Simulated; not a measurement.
Level of theory: DFT PBE, scalar-relativistic, plane waves, PAW. All cells share a 420 eV cutoff and Γ-centred k meshes spaced at most about 0.3 Å⁻¹ (about 0.25 or finer for metals, 2π included). Spin is collinear in cells that carry moments; the others ran without spin or lost their moments.

All energies are static (0 K, no zero-point motion).

Two forms of Ta2Ti were relaxed alike.

A. (parallel moments up to 0.6 μB)

Space group Fd-3m:1 (No. 227). a = 7.718 Å, b = 7.718 Å, c = 7.718 Å, α = 90.00°, β = 90.00°, γ = 90.00°
```
atom  site  symmetry       x       y       z
  Ta   16d      .-3m  0.1250  0.6250  0.1250
  Ti    8a      -43m  0.5000  0.0000  0.5000
```

B. (no moments)

Space group Immm (No. 71). a = 2.780 Å, b = 4.664 Å, c = 8.386 Å, α = 90.00°, β = 90.00°, γ = 90.00°
```csv
atom,site,symmetry,x,y,z
Ti,2a,mmm,0.0000,0.0000,0.0000
Ta,4i,mm2,0.5000,0.5000,0.8330
```

Task: Which is lower in energy, and by how much?

Result: B is lower, by 139 meV/atom. A has the cubic Laves (C15) type, space group Fd-3m (No. 227), 19.2 Å³/atom and no gap on its mesh; B has Ti and Ta ordered on fcc sites, space group Immm (No. 71), 18.1 Å³/atom and no gap. Counting all near atoms (those within 1.25 times the shortest distance at each site; a plus sign parts nearer from farther groups), A has Ta 6+6, Ti 16 and B has Ta 12, Ti 12. Their magnetic states differ too. The denser one is the lower, and pressure would at first widen the difference. Even the lower one lies +0.13 eV/atom against the reference forms of the elements (uncorrected), so neither is stable at this level. In A, around Ta lie 6 Ta at 2.73 Å and 6 Ti at 3.20 Å; around Ti lie 12 Ta at 3.20 Å and 4 Ti at 3.34 Å. In B, Ti has 2 Ti at 2.78 Å, 2 Ta at 2.79 Å and 8 Ta at 3.05 Å; Ta has 3 Ta at 2.78–2.80 Å, 1 Ti at 2.79 Å, 4 Ta at 3.05 Å and 4 Ti at 3.05 Å. Both come from invented guesses.

These runs have no spin–orbit coupling, which can matter for Ta. Another magnetic order may lie lower. Cells relaxed within their symmetry can be saddle points.
